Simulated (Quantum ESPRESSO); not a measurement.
# LiTi (Cm) in Quantum ESPRESSO: projected density of states with PBE+D3

Aim: the projected density of states of LiTi with PBE+D3.

Program: Quantum ESPRESSO 7.5. These are calculated values, not measurements. Logs are shortened: lines on timing, memory, paths and dates and some standing lists are left out, and cuts for length are marked.

### 1 The structure

The structure is monoclinic, space group Cm (No. 8). The conventional cell has a = 4.471 Å, b = 2.654 Å, c = 4.597 Å, α = 90.00°, β = 102.49°, γ = 90.00°. Li (site symmetry m) has 3 Ti at 2.51 to 2.58 Å and 6 Li at 2.60 to 2.65 Å as nearest neighbours. Around Ti (site symmetry m) lie 3 Li at 2.51 to 2.58 Å and 6 Ti at 2.60 to 2.65 Å.

The cell was built by a generator and needn't be a form met in nature.

### 2 Projected density of states, PBE+D3

Input file pw.in:

```
&CONTROL
  calculation = 'scf'
  prefix = 'pwscf'
  outdir = './tmp'
  pseudo_dir = './pseudo'
  tprnfor = .true.
  tstress = .true.
  disk_io = 'low'
/
&SYSTEM
  ibrav = 0
  nat = 2
  ntyp = 2
  ecutwfc = 36
  ecutrho = 216
  nbnd = 13
  input_dft = 'pbe'
  occupations = 'smearing'
  smearing = 'fd'
  degauss = 0.01469973
  vdw_corr = 'grimme-d3'
  dftd3_version = 3
/
&ELECTRONS
  conv_thr = 4d-10
  electron_maxstep = 120
  mixing_beta = 0.5
/
ATOMIC_SPECIES
Li     6.9400 Li.LDA_PW-JTH.UPF
Ti    47.8670 Ti.LDA_PW-JTH.UPF
CELL_PARAMETERS angstrom
   2.2355765700   -1.3268297300    0.0000000000
   2.2355765700    1.3268297300    0.0000000000
  -0.9941912000    0.0000000000    4.4879462700
ATOMIC_POSITIONS crystal
Li     0.3281259500    0.3281259500    0.2456516200
Ti     0.6718660600    0.6718660600    0.7543493500
K_POINTS automatic
12 12 6 0 0 0
```

Input file pp_density.in:

```
&INPUTPP
  prefix = 'pwscf'
  outdir = './tmp'
  filplot = 'density.dat'
  plot_num = 0
/
&PLOT
  nfile = 1
  filepp(1) = 'density.dat'
  iflag = 3
  output_format = 6
  fileout = 'density.cube'
/
```

Input file pp_potential.in:

```
&INPUTPP
  prefix = 'pwscf'
  outdir = './tmp'
  filplot = 'potential.dat'
  plot_num = 11
/
&PLOT
  nfile = 1
  filepp(1) = 'potential.dat'
  iflag = 3
  output_format = 6
  fileout = 'potential.cube'
/
```

Input file nscf.in:

```
&CONTROL
  calculation = 'nscf'
  prefix = 'pwscf'
  outdir = './tmp'
  pseudo_dir = './pseudo'
  disk_io = 'low'
/
&SYSTEM
  ibrav = 0
  nat = 2
  ntyp = 2
  ecutwfc = 36
  ecutrho = 216
  nbnd = 13
  input_dft = 'pbe'
  occupations = 'tetrahedra_opt'
  vdw_corr = 'grimme-d3'
  dftd3_version = 3
/
&ELECTRONS
  conv_thr = 1d-08
  electron_maxstep = 120
  mixing_beta = 0.5
/
ATOMIC_SPECIES
Li     6.9400 Li.LDA_PW-JTH.UPF
Ti    47.8670 Ti.LDA_PW-JTH.UPF
CELL_PARAMETERS angstrom
   2.2355765700   -1.3268297300    0.0000000000
   2.2355765700    1.3268297300    0.0000000000
  -0.9941912000    0.0000000000    4.4879462700
ATOMIC_POSITIONS crystal
Li     0.3281259500    0.3281259500    0.2456516200
Ti     0.6718660600    0.6718660600    0.7543493500
K_POINTS automatic
18 18 9 0 0 0
```

Input file projwfc.in:

```
&PROJWFC
  prefix = 'pwscf'
  outdir = './tmp'
  filpdos = 'p'
  Emin = -5
  Emax = 20
  DeltaE = 0.05
/
```

Potentials or basis: JTH 2.0 LDA.

Started as:

```console
> OMP_NUM_THREADS=1 pw.x -in pw.in > pw.out
> OMP_NUM_THREADS=1 pp.x -in pp_density.in > pp_density.out
> OMP_NUM_THREADS=1 pp.x -in pp_potential.in > pp_potential.out
> OMP_NUM_THREADS=1 pw.x -in nscf.in > nscf.out
> OMP_NUM_THREADS=1 projwfc.x -in projwfc.in > projwfc.out
```

pw.out:

```text
This program is part of the open-source Quantum ESPRESSO suite
     for quantum simulation of materials; please cite
         "P. Giannozzi et al., J. Phys.:Condens. Matter 21 395502 (2009);
         "P. Giannozzi et al., J. Phys.:Condens. Matter 29 465901 (2017);
         "P. Giannozzi et al., J. Chem. Phys. 152 154105 (2020);
     in publications or presentations arising from this work. More details at

     file Li.LDA_PW-JTH.UPF: wavefunction(s)  1S 2S 0S 2P 0P renormalized
     file Ti.LDA_PW-JTH.UPF: wavefunction(s)  4S 3P 0P 3D 0D renormalized

     IMPORTANT: XC functional enforced from input :
     Exchange-correlation= PBE
                           (   1   4   3   4   0   0   0)
     Any further DFT definition will be discarded
     Please, verify this is what you really want

     Message from routine setup:
     using ibrav=0 with symmetry is DISCOURAGED, use correct ibrav instead

     G-vector sticks info
     --------------------
     sticks:   dense  smooth     PW     G-vecs:    dense   smooth      PW
     Sum         365     249     85                 9641     5281    1151

     Using Slab Decomposition

     bravais-lattice index     =            0
     lattice parameter (alat)  =       4.9127  a.u.
     unit-cell volume          =     179.6714 (a.u.)^3
     number of atoms/cell      =            2
     number of atomic types    =            2
     number of electrons       =        15.00
     number of Kohn-Sham states=           13
     kinetic-energy cutoff     =      36.0000  Ry
     charge density cutoff     =     216.0000  Ry
     scf convergence threshold =      4.0E-10
     mixing beta               =       0.5000
     number of iterations used =            8  plain     mixing
     Exchange-correlation= PBE
                           (   1   4   3   4   0   0   0)

     celldm(1)=   4.912663  celldm(2)=   0.000000  celldm(3)=   0.000000
     celldm(4)=   0.000000  celldm(5)=   0.000000  celldm(6)=   0.000000

     crystal axes: (cart. coord. in units of alat)
               a(1) = (   0.859947  -0.510384   0.000000 )
               a(2) = (   0.859947   0.510384   0.000000 )
               a(3) = (  -0.382430   0.000000   1.726353 )

     reciprocal axes: (cart. coord. in units 2 pi/alat)
               b(1) = (  0.581431 -0.979654  0.128801 )
               b(2) = (  0.581431  0.979654  0.128801 )
               b(3) = ( -0.000000  0.000000  0.579256 )

     PseudoPot. # 1 for Li read from file:
     Li.LDA_PW-JTH.UPF
     Pseudo is Projector augmented-wave + core cor, Zval =  3.0
     Generated using ATOMPAW code
     Shape of augmentation charge: BESSEL
     Using radial grid of  865 points,  5 beta functions with:
                l(1) =   0
                l(2) =   0
                l(3) =   0
                l(4) =   1
                l(5) =   1
     Q(r) pseudized with 0 coefficients

     PseudoPot. # 2 for Ti read from file:
     Ti.LDA_PW-JTH.UPF
     Pseudo is Projector augmented-wave + core cor, Zval = 12.0
     Generated using ATOMPAW code
     Shape of augmentation charge: BESSEL
     Using radial grid of 1024 points,  6 beta functions with:
                l(1) =   0
                l(2) =   0
                l(3) =   1
                l(4) =   1
                l(5) =   2
                l(6) =   2
     Q(r) pseudized with 0 coefficients

     atomic species   valence    mass     pseudopotential
     Li                3.00     6.94000     Li( 1.00)
     Ti               12.00    47.86700     Ti( 1.00)

      2 Sym. Ops. (no inversion) found

   Cartesian axes

     site n.     atom                  positions (alat units)
         1        Li     tau(   1) = (   0.4703970   0.0000000   0.4240814  )
         2        Ti     tau(   2) = (   0.8670521   0.0000000   1.3022732  )

     --------------------------------------------
     DFT-D3 Dispersion Correction (3-body terms):
     --------------------------------------------
       Reference C6 values for interpolation:

         atom   Coordination number   C6
         Li         0.000          2326.89
         Li         0.987           170.64
         Ti         0.000          2723.84
         Ti         1.830           604.00
         Ti         3.868           643.18

       Values used:

         atom   Coordination number  R0_AB[au]  C6      C8
         Li        12.373            3.303    170.64  12899.87
         Ti        12.443            3.557    643.18  76289.64

         Molecular C6 ( Ry / a.u.^6 ) =      1459.02

     number of k points=   242  Fermi-Dirac smearing, width (Ry)=  0.0147

     Number of k-points >= 100: set verbosity='high' to print them.

     Dense  grid:     9641 G-vectors     FFT dimensions: (  24,  24,  45)

     Smooth grid:     5281 G-vectors     FFT dimensions: (  20,  20,  36)

     Check: negative core charge=   -0.000063

     Initial potential from superposition of free atoms

     starting charge      14.9923, renormalised to      15.0000
     Starting wfcs are   27 randomized atomic wfcs

     Self-consistent Calculation

     iteration #  1     ecut=    36.00 Ry     beta= 0.50
     Davidson diagonalization with overlap
     ethr =  1.00E-02,  avg # of iterations =  2.6

     total energy              =    -198.46846727 Ry
     estimated scf accuracy    <       0.43013097 Ry

     iteration #  2     ecut=    36.00 Ry     beta= 0.50
     Davidson diagonalization with overlap
     ethr =  2.87E-03,  avg # of iterations =  2.8

     total energy              =    -198.57634815 Ry
     estimated scf accuracy    <       0.60012067 Ry

     iteration #  3     ecut=    36.00 Ry     beta= 0.50
     Davidson diagonalization with overlap
     ethr =  2.87E-03,  avg # of iterations =  1.3

     total energy              =    -198.64857388 Ry
     estimated scf accuracy    <       0.00399224 Ry

     iteration #  4     ecut=    36.00 Ry     beta= 0.50
     Davidson diagonalization with overlap
     ethr =  2.66E-05,  avg # of iterations =  3.9

     total energy              =    -198.64517560 Ry
     estimated scf accuracy    <       0.00207494 Ry

     iteration #  5     ecut=    36.00 Ry     beta= 0.50
     Davidson diagonalization with overlap
     ethr =  1.38E-05,  avg # of iterations =  2.0

     total energy              =    -198.64503609 Ry
     estimated scf accuracy    <       0.00049709 Ry

     iteration #  6     ecut=    36.00 Ry     beta= 0.50
     Davidson diagonalization with overlap
     ethr =  3.31E-06,  avg # of iterations =  2.2

     total energy              =    -198.64511396 Ry
     estimated scf accuracy    <       0.00009792 Ry

     iteration #  7     ecut=    36.00 Ry     beta= 0.50
     Davidson diagonalization with overlap
     ethr =  6.53E-07,  avg # of iterations =  1.7

     total energy              =    -198.64513354 Ry
     estimated scf accuracy    <       0.00000609 Ry

     iteration #  8     ecut=    36.00 Ry     beta= 0.50
     Davidson diagonalization with overlap
     ethr =  4.06E-08,  avg # of iterations =  2.1

     total energy              =    -198.64513228 Ry
     estimated scf accuracy    <       0.00000078 Ry

     iteration #  9     ecut=    36.00 Ry     beta= 0.50
     Davidson diagonalization with overlap
     ethr =  5.21E-09,  avg # of iterations =  2.2

     total energy              =    -198.64513272 Ry
     estimated scf accuracy    <       0.00000003 Ry

     iteration # 10     ecut=    36.00 Ry     beta= 0.50
     Davidson diagonalization with overlap
     ethr =  1.83E-10,  avg # of iterations =  3.2

     total energy              =    -198.64513273 Ry
     estimated scf accuracy    <          2.0E-09 Ry

     iteration # 11     ecut=    36.00 Ry     beta= 0.50
     Davidson diagonalization with overlap
     ethr =  1.31E-11,  avg # of iterations =  2.2

     End of self-consistent calculation

     Number of k-points >= 100: set verbosity='high' to print the bands.

     the Fermi energy is    10.2506 ev

!    total energy              =    -198.64513273 Ry
     total all-electron energy =      -198.645133 Ry
     estimated scf accuracy    <          1.9E-10 Ry
     smearing contrib. (-TS)   =      -0.01787886 Ry
     internal energy E=F+TS    =    -198.62725387 Ry

     The total energy is F=E-TS. E is the sum of the following terms:
     one-electron contribution =     -66.52952752 Ry
     hartree contribution      =      34.17883597 Ry
     xc contribution           =     -19.01874248 Ry
     ewald contribution        =     -81.38406838 Ry
     DFT-D3 Dispersion         =      -0.05934873 Ry
     one-center paw contrib.   =     -65.81440272 Ry

     convergence has been achieved in  11 iterations

     Forces acting on atoms (cartesian axes, Ry/au):

     atom    1 type  1   force =    -0.00516121   -0.00000000    0.00749880
     atom    2 type  2   force =     0.00516121    0.00000000   -0.00749880

     Total force =     0.012874     Total SCF correction =     0.000007

     Computing stress (Cartesian axis) and pressure

          total   stress  (Ry/bohr**3)                   (kbar)     P=      144.55
   0.00065351   0.00000000   0.00017992           96.13        0.00       26.47
   0.00000000   0.00073322   0.00000000            0.00      107.86        0.00
   0.00017992  -0.00000000   0.00156124           26.47       -0.00      229.67

=------------------------------------------------------------------------------=
   JOB DONE.
=------------------------------------------------------------------------------=
```

Run time: 37 s. Hardware: 1 thread of AMD EPYC 9R45 (Zen 5), shared host; peak memory 0.15 GiB.

What came out:

```
Free energy            : -2702.7047 eV
Pressure               : 14.5 GPa
Largest force          : 0.234 eV/Å
Band gap on the k mesh : none (metal or under the smearing width)
```

Forces in eV/Å, atoms in the order of the input:
```
Li  -0.133  0.000  0.193
Ti   0.133  0.000 -0.193
```

Stress tensor (GPa, compression positive):
```
 9.61  0.00  2.65
 0.00 10.79  0.00
 2.65  0.00 22.97
```

States per cell in windows of 1 eV (zero at the Fermi level; states under -8 eV left out):
```csv
from (eV),total,Ti#2 d wfc5,Ti#2 d wfc6,Li#1 p wfc4,Ti#2 s wfc2,Ti#2 p wfc4,Li#1 s wfc2
-8.0,0.00,0.00,0.00,0.00,0.00,0.00,0.00
-7.0,0.00,0.00,0.00,0.00,0.00,0.00,0.00
-6.0,0.01,0.00,0.00,0.00,0.01,0.00,0.00
-5.0,0.20,0.01,0.00,0.04,0.06,0.00,0.03
-4.0,0.29,0.02,0.00,0.09,0.06,0.01,0.03
-3.0,0.90,0.41,0.04,0.20,0.07,0.02,0.06
-2.0,1.90,1.38,0.13,0.20,0.04,0.03,0.03
-1.0,1.81,1.37,0.13,0.18,0.02,0.04,0.01
0.0,1.71,1.23,0.19,0.16,0.03,0.03,0.01
1.0,1.67,1.33,0.14,0.08,0.03,0.02,0.02
2.0,1.53,1.18,0.18,0.08,0.01,0.02,0.02
3.0,1.73,1.19,0.31,0.14,0.01,0.03,0.02
4.0,1.16,0.60,0.31,0.16,0.01,0.03,0.01
5.0,0.65,0.25,0.24,0.07,0.01,0.02,0.02
6.0,0.44,0.08,0.19,0.10,0.01,0.03,0.01
7.0,0.63,0.07,0.28,0.13,0.04,0.04,0.02
```

Caveat: the potentials were made for another functional, which shifts forces and pressure; the cutoff is low for these files, which shifts pressure and relaxed volume; pairwise dispersion overbinds metals, which lowers pressure and volume.

### 3 For comparison

An earlier run on the cell as given: functional PBE; potentials or basis SSSP 1.3 efficiency PBE; cutoff 748 eV; density cutoff 5987 eV; k mesh 12 × 12 × 6; occupations fermi-dirac, width 0.05 eV; no spin polarisation.

- Pressure: 18.9 GPa
- Largest force: 0.252 eV/Å
- Band gap on the k mesh: none (metal or under the smearing width)
